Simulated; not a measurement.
Single points with LDA, PAW, spin-restricted, at the geometries given.

**Question.** Rank them by the largest force on an atom, smallest first.
A.
ThSi2Pt2 (420 eV, 5×5×4 mesh on the cell that ran, as a rule the primitive one, fermi-dirac 0.1 eV)
```cif
data_structure
_symmetry_space_group_name_H-M 'P 1'
_symmetry_Int_Tables_number 1
_cell_length_a 4.2634
_cell_length_b 4.2866
_cell_length_c 5.7766
_cell_angle_alpha 68.479
_cell_angle_beta 68.616
_cell_angle_gamma 89.983
_cell_volume 90.36
loop_
_atom_site_label
_atom_site_type_symbol
_atom_site_fract_x
_atom_site_fract_y
_atom_site_fract_z
_atom_site_occupancy
Si1 Si 0.37333 0.38158 0.25842 1
Si2 Si 0.61835 0.61135 0.76673 1
Pt1 Pt 0.74736 0.25426 0.50369 1
Pt2 Pt 0.23837 0.73679 0.51562 1
Th1 Th 0.01409 0.00047 0.99906 1
```
B.
CaPd5 (420 eV, 5×4×4 mesh on the cell that ran, as a rule the primitive one, fermi-dirac 0.1 eV)
```
CELL_PARAMETERS angstrom
4.13948 0.52782 -1.25584
0.46812 5.34122 -0.41293
-0.56294 -0.30696 4.96890
ATOMIC_POSITIONS crystal
Ca 0.73303 0.76271 0.09101
Pd 0.15828 0.27896 0.06886
Pd 0.73103 0.38972 0.41748
Pd 0.39565 0.95879 0.46392
Pd 0.35703 0.41519 0.70678
Pd 0.03970 0.87167 0.74314
```
C.
RbLuS2 (420 eV, 6×5×3 mesh on the cell that ran, as a rule the primitive one, fermi-dirac 0.0359 eV)
```cif
data_structure
_symmetry_space_group_name_H-M 'P 1'
_symmetry_Int_Tables_number 1
_cell_length_a 3.9310
_cell_length_b 4.0168
_cell_length_c 8.1588
_cell_angle_alpha 104.506
_cell_angle_beta 102.152
_cell_angle_gamma 57.137
_cell_volume 104.32
loop_
_atom_site_label
_atom_site_type_symbol
_atom_site_fract_x
_atom_site_fract_y
_atom_site_fract_z
_atom_site_occupancy
Lu1 Lu 0.50681 0.50109 0.49498 1
S1 S 0.20441 0.19561 0.68672 1
S2 S 0.78457 0.78002 0.30953 1
Rb1 Rb 0.02679 0.00182 0.00439 1
```

**Answer.** A (0.62 eV/Å), C (0.72 eV/Å), B (1.14 eV/Å).

Origins: CaPd5, a disordered cell; RbLuS2, a strained cell with displaced atoms; ThSi2Pt2, a strained cell with displaced atoms. Caveats for one or more cells: the k mesh is coarse if the cell is a metal.

Cost: 3 timed runs behind this (inputs of 4 to 6 atoms) took 46 to 89 s of wall time each, on 2 threads (processor not recorded). The program was a development build.
